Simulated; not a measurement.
Ga₂S₃: Field gradients at the nuclei

The cell is a structure deposited in the COD, its atoms then relaxed with PBE in this cell.

```yaml
crystal:
  lattice:
    - [5.55350, -3.19750, 0.00000]
    - [5.55350, 3.19750, 0.00000]
    - [-3.63392, 0.00000, 6.00742]
  atoms:
    - { symbol: Ga, position: [0.63867, 0.44424, 0.12423] }
    - { symbol: Ga, position: [0.44424, 0.63867, 0.62423] }
    - { symbol: Ga, position: [0.26789, 0.13225, 0.11579] }
    - { symbol: Ga, position: [0.13225, 0.26789, 0.61579] }
    - { symbol: S, position: [0.90800, 0.07650, 0.98040] }
    - { symbol: S, position: [0.07650, 0.90800, 0.48040] }
    - { symbol: S, position: [0.43731, 0.23967, 0.50258] }
    - { symbol: S, position: [0.23967, 0.43731, 0.00258] }
    - { symbol: S, position: [0.59523, 0.75881, 0.00981] }
    - { symbol: S, position: [0.75881, 0.59523, 0.50981] }
```

Atom numbers follow the list; atoms alike are taken as one site, whose name carries the number of the first.

Level of theory: DFT, PBE, plane waves and PAW, with spin–orbit coupling, 420 eV cutoff, Γ-centred 8×8×7 k-points, Fermi–Dirac smearing 0.02 eV.

Conventions: |V_zz| ≥ |V_yy| ≥ |V_xx|, η = (V_xx − V_yy)/V_zz, C_Q = eQV_zz/h. Directions are in the Cartesian axes of the cell vectors above, for the atom listed; none is given where the gradient is under 0.02 or η is above 0.95.

```csv
site,first atom,first shell,V_zz (10²¹ V/m²),η,"direction of V_zz (x, y, z)"
Ga1,1,4 S at 2.21–2.34 Å,-5.39,0.33,-0.05 0.91 0.40
Ga3,3,4 S at 2.21–2.34 Å,-5.66,0.18,0.81 -0.47 0.34
S5,5,"2 Ga at 2.21 Å, angle 105°",-15.43,0.49,-0.53 -0.32 0.78
S7,7,3 Ga at 2.32–2.34 Å,-9.38,0.11,-0.02 0.95 -0.30
S9,9,3 Ga at 2.32–2.34 Å,-9.57,0.04,0.84 -0.45 0.30
```

At Ga1 and Ga3 V_zz points along its shortest bond, to S (within 4°) in each case. At S7 and S9 V_zz stands upright on the plane through its three neighbours (within 2°) in each case. At S5 V_zz stands upright on the plane of its two bonds (within 1°).

Hardware: 4 threads of Intel Xeon Platinum 8488C (Sapphire Rapids) (x86_64; 16 cores open to the job, memory cap 8.0 GiB, no GPU), a shared host with a load of 0.6 a core. Wall time 8 min, CPU time 31 min, peak memory 5.1 GiB.
